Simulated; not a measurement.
A generator proposed this cell of SnPb₃S₄.

```
Sn Pb S
1.0
     4.23922    0.00000    0.00000
     0.00000    4.23922    0.00000
     0.00000    0.00000   11.99033
Sn Pb S
1 3 4
Direct
  0.50000 0.50000 0.50000
  0.00000 0.00000 0.25000
  0.00000 0.00000 0.75000
  0.50000 0.50000 0.00000
  0.00000 0.00000 0.00000
  0.50000 0.50000 0.25000
  0.00000 0.00000 0.50000
  0.50000 0.50000 0.75000
```

Computed with DFT PBE, scalar-relativistic, plane waves, PAW. Cutoff 420 eV; k points 4×4×2 on the computed 8-atom cell (Γ-centred); Gaussian smearing, width 0.10 eV; no spin polarisation.

The zero of energy is the elements' standard structures at the same level; no fitted shifts are applied. The references include grey tin.

**Question.** What does a single point on this coarse mesh give?

**Answer.** The pressure is -0.5 GPa (the mean over three directions, positive in compression), the largest force is 0.19 eV/Å, and the energy is −0.50 eV/atom against the elements. The shortest distance is 3.00 Å.

**Question.** How much does it gain on relaxing, and where does it end?

**Answer.** Relaxing gains under 0.1 eV/atom (the start's value is from the coarse mesh, so the gain is rough) in 6 ionic steps and ends at −0.51 eV/atom on the finer mesh. The symmetry stays P4/mmm (No. 123). The volume per atom shrinks by 1.1 %, from 26.9 to 26.6 Å³. The shortest distance goes from 3.00 Å (Pb–S and Sn–S) to 2.93 Å (Sn–S). Conventional cell: a = 4.223 Å, c = 11.945 Å. Around Sn lie 6 S at 2.93–2.99 Å; around Pb on a site of symmetry 4mm lie 6 S at 2.97–3.01 Å; S on a site of symmetry 4/mmm is surrounded by 6 Pb at 2.99–3.01 Å; 3 more sites not described.

The last run used a 10×10×4 mesh (in the run's order of axes) for its 8-atom cell and Gaussian smearing of 0.10 eV. These runs have no spin–orbit coupling, which can matter for Pb. The reference form of S is held partly by dispersion forces, which this level lacks. The relaxation can't lower the symmetry of the start. Symmetry constrained the relaxation, so the result can be a saddle point.

Wall times with 8 atoms in the input, where recorded: PBE single point, 18 s; PBE cell relaxation (2 runs), 3 to 4.4 min each. They ran on one thread of Intel Xeon at 2.5 GHz (Skylake/Cascade Lake). Launch command: `dft run input.yaml --threads 1 --pin off --max-ram 2560MiB --backend cpu --events-out ev --progress --plain --runs-dir out`. This isn't a like-for-like benchmark. The hosts were shared, and the program was a development build.
